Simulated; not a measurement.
Strain and the gap of LuSb (zincblende)

Zincblende LuSb, relaxed with r2SCAN in a PAW code. The symmetry is F-43m (No. 216, cubic); conventional cell a = 6.804 Å, 39.37 Å³ an atom. Around Lu lie 4 Sb at 2.95 Å; around Sb lie 4 Lu at 2.95 Å.

The axes x, y and z are those of this cell:
```
CELL_PARAMETERS angstrom
0.00000 3.40204 3.40204
3.40204 0.00000 3.40204
3.40204 3.40204 0.00000
ATOMIC_POSITIONS crystal
Lu 0.00000 0.00000 0.00000
Sb 0.25000 0.25000 0.25000
```

Unstrained: PBE gives a direct gap of 1.550 eV at X. r2SCAN gives a direct gap of 1.852 eV at X. HSE06 gives a direct gap of 2.214 eV at X. Meshes: PBE 6×6×6, r2SCAN 6×6×6, HSE06 4×4×4. Strains are changes of length per length. After each strain the atoms were relaxed again with r2SCAN within the symmetry that the strain leaves, so tilts or polar shifts that break it weren't tested; points keep the names that they have in the unstrained zone. Under uniaxial strain the other axes carry as much stress as the strained one: the cell is very soft in shear and may be mechanically unstable. All values are calculated for a non-magnetic cell, which may be hypothetical.

Changes of the least gap in eV (an overlap counts as a negative gap):
```
                                                                   strain  volume change (%)  space group     PBE  r2SCAN   HSE06  energy rise, r2SCAN (meV/atom)
epitaxial +5.0 % in the plane normal to [111], free normal strain -7.59 %               +1.9          R3m  -0.204  -0.227  -0.278                            27.3
                                                  uniaxial -5.0 % along x               -5.0        I-4m2  -0.198  -0.198  -0.211                            14.4
             epitaxial -1.5 % in the xy plane, free normal strain +2.38 %               -0.7        I-4m2  -0.154  -0.156  -0.163                             1.2
                                         isotropic +1.5 % on every length               +4.6        F-43m  +0.054  +0.050  +0.054                            10.4
                                                  uniaxial -1.0 % along z               -1.0        I-4m2  -0.038  -0.038  -0.040                             0.6
```

Epitaxial +5.0 % in the plane normal to [111], free normal strain -7.59 %. HSE06: the gap goes from 2.214 to 1.936 eV (-0.278 eV); it turns from direct (X) to indirect (U → X [(-1/2, -1/2, 0)]); the U points, equivalent before, split by 511 meV, and the valence top lies at those like (-3/8, 0, 3/8); least and direct gap lie within 0.04 eV, so its kind isn't settled. Stress change with r2SCAN, compression positive: xx -1.45, yy -1.45, zz -1.45, xy +0.75, xz +0.75, yz +0.75 GPa.

Uniaxial -5.0 % along x, other directions held. HSE06: the gap goes from 2.214 to 2.003 eV (-0.211 eV). Stress change with r2SCAN, compression positive: xx +2.36, yy +2.33, zz +2.33 GPa.

Epitaxial -1.5 % in the xy plane, free normal strain +2.38 %. HSE06: the gap goes from 2.214 to 2.051 eV (-0.163 eV). Stress change with r2SCAN, compression positive: xx +0.37, yy +0.37, zz +0.01 GPa.

Isotropic +1.5 % on every length. HSE06: the gap goes from 2.214 to 2.268 eV (+0.054 eV). Stress change with r2SCAN, compression positive: xx -1.76, yy -1.76, zz -1.76 GPa. For HSE06, dE_g/d ln V = 1.2 eV over this step.

Uniaxial -1.0 % along z, other directions held. HSE06: the gap goes from 2.214 to 2.174 eV (-0.040 eV). Stress change with r2SCAN, compression positive: xx +0.42, yy +0.42, zz +0.48 GPa.

Spin-orbit coupling is left out, which matters wherever the heavy atoms make up the band edges.

The meshes of the hybrids are coarse, so their gaps aren't converged to the digits shown.

Wall time of the runs with 2 atoms in the input: PBE single point (6 runs), 2.4 to 4.8 s each; r2SCAN single point (6 runs), 4.9 to 9.9 s each; HSE06 single point (6 runs), 57 to 77 s each. They ran on 2 threads (processor not recorded). This isn't a like-for-like benchmark. The program was a development build.
